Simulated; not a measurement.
Ca2TeS as one 4-atom ordering (R-3m) on the rocksalt lattice, relaxed with r2SCAN in a plane-wave code. It is trigonal, R-3m (No. 166); a = 4.257 Å, c = 21.042 Å in the conventional setting, 27.52 Å³ an atom. S is surrounded by 6 Ca at 2.92 Å; Te is surrounded by 6 Ca at 3.12 Å; Ca is surrounded by 3 S at 2.92 Å and 3 Te at 3.12 Å.

The axes x, y and z are those of this cell:
```
S Te Ca
1.0
     2.12839    1.22883    7.01392
    -2.12839    1.22883    7.01392
     0.00000   -2.45765    7.01392
S Te Ca
1 1 2
Direct
  0.00000 0.00000 0.00000
  0.50000 0.50000 0.50000
  0.25833 0.25833 0.25833
  0.74167 0.74167 0.74167
```

Unstrained: With PBE the valence top lies at Γ and the conduction bottom at F, 1.388 eV higher; the smallest vertical gap, at F, is 2.268 eV. The r2SCAN gap is indirect, 1.764 eV (Γ to F), below the direct gap of 2.659 eV at F. Meshes: PBE 8×8×8, r2SCAN 8×8×8. Strains are changes of length per length. After each strain the atoms were relaxed again with r2SCAN within the symmetry that the strain leaves, so tilts or polar shifts that break it weren't tested; points keep the names that they have in the unstrained zone. The cell comes from a prototype generator: it can be a known phase or a hypothetical one. Spin polarisation is off.

Question: Estimate what uniaxial -4.71 % along x, other directions held does to the gap.

Answer: PBE: the gap goes from 1.388 to 1.001 eV (-0.387 eV); with r2SCAN the top three valence levels at Γ, grouped 2+1 from the top over 656 meV, become 1+1+1 over 1043 meV. r2SCAN: the gap goes from 1.764 to 1.356 eV (-0.408 eV). The r2SCAN energy rises by 18.7 meV an atom.

No spin-orbit coupling is included; it can move band edges with weight on the heavy atoms by tenths of an eV.

The splittings at Γ are without spin-orbit coupling, which regroups them where it is of like size or larger.

Wall time of the runs with 4 atoms in the input: PBE single point, 7.5 s on 4 threads; r2SCAN single point (2 runs), 18 to 45 s each on 2 to 4 threads; PBE band structure, 32 s on 2 threads; PBE relaxation, 42 s on 2 threads; r2SCAN relaxation, 97 s on 2 threads. They ran on Arm Neoverse V1 (where recorded). Each time covers all that its run computed. Some hosts were shared with other jobs. The program was a development build.
